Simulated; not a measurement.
**LaNi2As2: reading a single point**

```
Ni As La
1.0
     0.00000    3.99894    0.00000
     3.99894    0.00000    0.00000
     1.99947    1.99947   -4.86923
Ni As La
2 2 1
Direct
  0.75000 0.25000 0.50000
  0.25000 0.75000 0.50000
  0.37500 0.37500 0.25000
  0.62500 0.62500 0.75000
  0.00000 0.00000 0.00000
```

Single point with PBE, no spin polarisation. Cutoff 420 eV, PAW datasets, 9×9×9 Γ-centred k mesh, fermi-dirac filling (width 0.1 eV).

Problem. Which atom feels the largest force, and which way?

Solution. The largest is on As3 (and as large on other atoms): 1.06 eV/Å, components (0.00, 0.00, -1.06). It makes 59° with the line to a nearest neighbour, Ni1 at 2.34 Å.

Problem. Metal or insulator?

Solution. It is a metal, with about 1.9 states/eV a cell as the mean within 0.25 eV of the Fermi level, mostly Ni d (49 %), As p (21 %) and La d (17 %).

Problem. Is the cell too large or too small?

Solution. The pressure is 15.5 GPa (compression positive), so with the atoms held at these fractions the cell would first expand; the forces are large, so a full relaxation may end otherwise.

Problem. Which element gives electrons and which takes them?

Solution. Bader charges in e: La +1.36, Ni -0.11, As -0.57. In the mean La gives up most and As takes most.

Problem. What do density and ELF say about some of the short contacts?

Solution. Ni–As at 2.34 Å: least valence density 0.49 e/Å³ and ELF 0.33 there. As–As at 2.43 Å: least valence density 0.53 e/Å³ and ELF 0.62 there. La–As at 3.08 Å: least valence density 0.20 e/Å³ and ELF 0.15 there. Both are smooth PAW fields, read partly inside the augmentation spheres.

Origin: a known structure type with other elements, at an estimated volume, so it need not be a known compound. Caveats: no spin polarisation, so a magnetic state may lie lower; atoms or cell far from equilibrium; f levels without a U or exact exchange are poorly placed.

Time and hardware: the run behind this (5 atoms in its input) took 61 s (wall time) on one thread (processor not recorded). The program was a development build.
